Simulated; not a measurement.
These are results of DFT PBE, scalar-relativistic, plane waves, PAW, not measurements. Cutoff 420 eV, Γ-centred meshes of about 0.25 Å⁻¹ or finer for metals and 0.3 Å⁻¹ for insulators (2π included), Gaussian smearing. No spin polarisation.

Relaxed forms of BaGaSiCl:

Cell 1.

```
Ba Ga Si Cl
1.0
     4.31414    0.00000    0.00000
    -2.15707    3.73615    0.00000
     0.00000    0.00000    8.06406
Ba Ga Si Cl
1 1 1 1
Cartesian
  0.0000 2.4908 0.9425
  0.0000 0.0000 3.6935
  2.1571 1.2454 3.3577
  0.0000 0.0000 7.3167
```

Cell 2.

```
Ba Ga Si Cl
1.0
     4.14379    0.00000    0.00000
     0.00000    4.14379    0.00000
     0.00000    0.00000   11.96622
Ba Ga Si Cl
2 2 2 2
Direct
  0.00000 0.50000 0.29979
  0.50000 0.00000 0.70021
  0.00000 0.00000 0.00000
  0.50000 0.50000 0.00000
  0.00000 0.50000 0.87121
  0.50000 0.00000 0.12879
  0.00000 0.50000 0.57969
  0.50000 0.00000 0.42031
```

Question: How do gap and energy differ between these forms?

Answer: Gaps on the mesh: 0.54 eV for cell 1, none for cell 2. Lowest in energy is cell 2; cell 1 lies 116 meV/atom higher. The widest gap doesn't belong to the lowest form. Counting Ba, Ga or Si atoms around Cl (for each partner element, those within 1.25 times its shortest distance or 1.15 times the sum of covalent radii, where it is the nearest in units of that sum or under 1.3): cell 1 (P3m1, 32.5 Å³/atom) has Cl 3; cell 2 (P4/nmm, 25.7 Å³/atom) has Cl 5.

Gaps are read on each cell's k mesh and can be smaller between its points; Kohn–Sham gaps at this level usually fall short of measured ones, and a small gap can close altogether. Weakly bound directions are ill-defined at this level, which has no dispersion term (P3m1), and this can change margins and order among such cells. The zero gap of P4/nmm may come from the functional, which often closes small gaps. With atoms moved at random, cell 2 came back. Cell 1 had no clear such test and can be a saddle point. Some structure types and database cells were kept out of the candidates from the start, so a known form may be missing.

Wall time of the runs, where recorded: PBE cell relaxation (2 runs, 4 to 8 atoms), 2.3 to 16 min each on one thread; PBE phonon run, 22 min on 3 threads. They ran on Arm Neoverse N1. Launch command of the longest: `dft run input.yaml --threads 3 --pin off --max-ram 7680MiB --backend cpu --events-out ev --progress --plain --runs-dir out`. The times give a sense of scale, and aren't a controlled comparison. The hosts were shared with other jobs. The program was a development build.
